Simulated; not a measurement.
Level of theory: DFT PBE, scalar-relativistic, plane waves, PAW. All cells share a 420 eV cutoff and Γ-centred k meshes spaced at most about 0.3 Å⁻¹ (about 0.25 or finer for metals, 2π included). No spin polarisation.

Each guess is relaxed in cell and atoms at zero pressure, on a coarse mesh first where it starts far from rest and then on a converged one. The steps can't lower the symmetry of the start, but it can rise. Energies are static (0 K, no zero-point motion).

Two unrelaxed guesses for Ta3AlN4:

A.

```xyz
8
Lattice="3.3573 0.0000 0.0000 0.0000 3.3573 0.0000 0.0000 0.0000 9.4959" Properties=species:S:1:pos:R:3 pbc="T T T"
Ta    0.0000    0.0000    0.0000
Ta    1.6787    1.6787    2.3740
Ta    1.6787    1.6787    7.1219
Al    0.0000    0.0000    4.7480
N     0.0000    0.0000    7.1219
N     1.6787    1.6787    0.0000
N     0.0000    0.0000    2.3740
N     1.6787    1.6787    4.7480
```

B.

```xyz
8
Lattice="3.1578 0.0000 0.0000 -1.5789 2.7347 0.0000 0.0000 0.0000 12.3946" Properties=species:S:1:pos:R:3 pbc="T T T"
Ta    0.0000    1.8231    0.0000
Ta    0.0000    1.8231    3.0986
Ta    0.0000    1.8231    9.2959
Al    0.0000    1.8231    6.1973
N     0.0000    0.0000   10.8452
N     0.0000    0.0000    1.5493
N     0.0000    0.0000    4.6480
N     0.0000    0.0000    7.7466
```

Question: Where do they end, and which end is lower?

Answer: B ends lower, by 132 meV/atom. A: P4/mmm at 13.4 Å³/atom → P4/mmm at 10.4 Å³/atom; B: P-6m2 at 13.4 Å³/atom → P-6m2 at 10.5 Å³/atom. Counting N atoms around Al and Ta (those within 1.25 times the shortest such distance or 1.15 times the sum of covalent radii, 1.27 where that leaves under three), the end of A and the end of B both have Ta 6, Al 6. End of A. Conventional cell: a = 3.081 Å, c = 8.745 Å. Around Ta on a site of symmetry 4mm lie 6 N at 2.14–2.24 Å, 8 Ta at 3.05–3.08 Å and 4 Al at 3.12 Å; around Al lie 2 N at 2.00 Å, 4 N at 2.18 Å, 4 Al at 3.08 Å and 8 Ta at 3.12 Å; N on a site of symmetry 4/mmm has 6 Ta at 2.14–2.18 Å; 3 more sites not described. End of B. Conventional cell: a = 2.934 Å, c = 11.264 Å. Ta on a site of symmetry 3m is surrounded by 6 N at 2.23 Å, 1 Al at 2.73 Å and 7 Ta at 2.90–2.93 Å; Al has 6 N at 2.13 Å and 2 Ta at 2.73 Å; around N on its first site lie 3 Al at 2.13 Å and 3 Ta at 2.23 Å; 2 more sites not described.

Ends held by symmetry can be saddle points. Spin–orbit coupling, which can matter for Ta, is left out.
